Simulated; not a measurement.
# 4 guesses for CsYb₃Ta₂W and where they end

Level of theory: DFT PBE, scalar-relativistic, plane waves, PAW. All cells share a 420 eV cutoff and Γ-centred k meshes spaced about 0.3 Å⁻¹ or finer (0.25 for metals, 2π included). Collinear spin in cells that started with moments and kept them past the coarse steps, no spin elsewhere.

Each guess was relaxed in cell and atoms at zero pressure, within the symmetry of its start. These are static total energies at zero pressure. Coordination counts all near atoms (those within 1.25 times the shortest distance at each site; a plus sign parts nearer from farther groups; a slash parts the counts of unlike sites).

```tsv
guess	made from	start group	V start (Å³/atom)	end group	V end (Å³/atom)	coordination at the end	gap on mesh (eV)	E over the lowest end (meV/atom)
1	random cell	P-6m2	29.8	P-6m2	28.1	Cs 6, Yb 6/1+7, Ta 3+6, W 8	0	172
2	random cell	Cmmm	25.4	Cmmm	37.7	Cs 6, Yb 8/6+4, Ta 2, W 2	0	168
3	InCo3SnS2 type	R-3m	20.9	?	?	?	?	?
4	random cell	P4/mmm	28.5	P4/mmm	39.8	Cs 6, Yb 4/4+2, Ta 2, W 4	0	0
```

Guess 3 as it starts:

```
CELL_PARAMETERS angstrom
2.90748 1.67863 4.98662
-2.90748 1.67863 4.98662
0.00000 -3.35727 4.98662
ATOMIC_POSITIONS crystal
Cs 0.50000 0.50000 0.50000
Yb 0.00000 0.50000 0.50000
Yb 0.50000 0.50000 0.00000
Yb 0.50000 0.00000 0.50000
Ta 0.22144 0.22144 0.22144
Ta 0.77856 0.77856 0.77856
W 0.00000 0.00000 0.00000
```

Question: Fill in the missing row: what does this guess relax into, and where does it rank?

Answer: It ends in space group R-3m (No. 166), with a = 6.254 Å, c = 16.427 Å, 26.5 Å³/atom and no gap. It lies 18 meV/atom over the lowest end, above guess 4 and below guess 2. Counting all near atoms, this end has Cs 6+6, Yb 10, Ta 1, W 2 and the lowest (guess 4) has Cs 6, Yb 4/4+2, Ta 2, W 4.

```yaml
crystal:
  lattice:
    - [3.12700, 1.80537, 5.47564]
    - [-3.12700, 1.80537, 5.47564]
    - [0.00000, -3.61075, 5.47564]
  atoms:
    - { symbol: Cs, position: [0.50000, 0.50000, 0.50000] }
    - { symbol: Yb, position: [0.00000, 0.50000, 0.50000] }
    - { symbol: Yb, position: [0.50000, 0.50000, 0.00000] }
    - { symbol: Yb, position: [0.50000, 0.00000, 0.50000] }
    - { symbol: Ta, position: [0.14769, 0.14769, 0.14769] }
    - { symbol: Ta, position: [0.85231, 0.85231, 0.85231] }
    - { symbol: W, position: [0.00000, 0.00000, 0.00000] }
```

The zero of energy is the elements' standard structures at the same level; no fitted shifts are applied.

Question: Is the lowest end bound against the elements?

Answer: No: its formation energy is +1.28 eV/atom. A positive value: parting into the elements would lower its energy.

The k mesh leaves some 4 meV/atom of noise in the energy of each metallic cell. Spin–orbit coupling, which can matter for Ta and W, is left out. A magnetic state wasn't ruled out in cells without spin, among them P4/mmm, Cmmm, P-6m2. The 4f shell of Yb is treated without a Hubbard U. Cells relaxed within their symmetry can be saddle points. A lower structure may well exist outside this small set. Some candidate types were left out of the draw beforehand, so a known form may be missing.

Run times: 8 of the runs behind this (PBE cell relaxation; inputs of 7 atoms) took 2.1 to 11 min of wall time each (median 5.8 min), on one thread of Intel Xeon Platinum 8259CL (Skylake/Cascade Lake). Launch command: `dft run input.yaml --threads 1 --pin off --max-ram 2560MiB --backend cpu --events-out ev --progress --plain --runs-dir out`. The hosts were shared, and the program was a development build.
